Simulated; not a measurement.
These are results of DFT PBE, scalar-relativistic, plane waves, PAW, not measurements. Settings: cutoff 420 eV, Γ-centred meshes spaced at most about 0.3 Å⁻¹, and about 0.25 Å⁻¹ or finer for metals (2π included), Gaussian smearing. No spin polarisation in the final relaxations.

These are static total energies at zero pressure.

Two forms of Tl2S3 were relaxed alike.

A.

```xyz
5
Lattice="5.4522 0.0000 0.0000 0.0000 5.4522 0.0000 0.0000 0.0000 4.6721" Properties=species:S:1:pos:R:3 pbc="T T T"
Tl    0.0000    2.7261    0.0000
Tl    2.7261    0.0000    0.0000
S     0.0000    0.0000    1.3659
S     0.0000    0.0000    3.3063
S     2.7261    2.7261    2.3361
```

B.

```xyz
5
Lattice="5.9552 0.0000 0.0000 0.0000 5.9552 0.0000 0.0000 0.0000 4.4427" Properties=species:S:1:pos:R:3 pbc="T T T"
Tl    0.0000    2.9776    0.0000
Tl    2.9776    0.0000    0.0000
S     0.0000    0.0000    2.2214
S     2.9776    2.9776    1.0079
S     2.9776    2.9776    3.4348
```

Question: Which would you expect to be lower, and how large is the difference?

Answer: A is lower, by 107 meV/atom. A has space group P4/mmm (No. 123), 27.8 Å³/atom and no gap on its mesh; B has space group P4/mmm (No. 123), 31.5 Å³/atom and no gap. Counting S atoms around Tl (those within 1.25 times the shortest such distance or 1.15 times the sum of covalent radii; a plus sign parts nearer from farther groups; the shortest distance is added where it is long for a bond), A has Tl 4+4 from 3.0 Å and B has Tl 4+4 from 3.1 Å. A and B both hold S–S pairs. The denser one is the lower, and pressure would at first widen the difference. Even the lower one lies +0.16 eV/atom against the reference forms of the elements (uncorrected), so neither is stable at this level. Both come from invented guesses. A third cell relaxed alike, in C2/m, lies 164 meV/atom below the lower of the two.

These runs have no spin–orbit coupling, which can matter for Tl. Cells relaxed within their symmetry can be saddle points.

Run times: 3 of the runs behind this (PBE cell relaxation; inputs of 5 atoms) took 68 s to 2.2 min of wall time each, on one thread of Arm Neoverse V1. Launch command: `dft run input.yaml --threads 1 --pin off --max-ram 2560MiB --backend cpu --events-out ev --progress --plain --runs-dir out`. The hosts were shared, and the program was a development build.
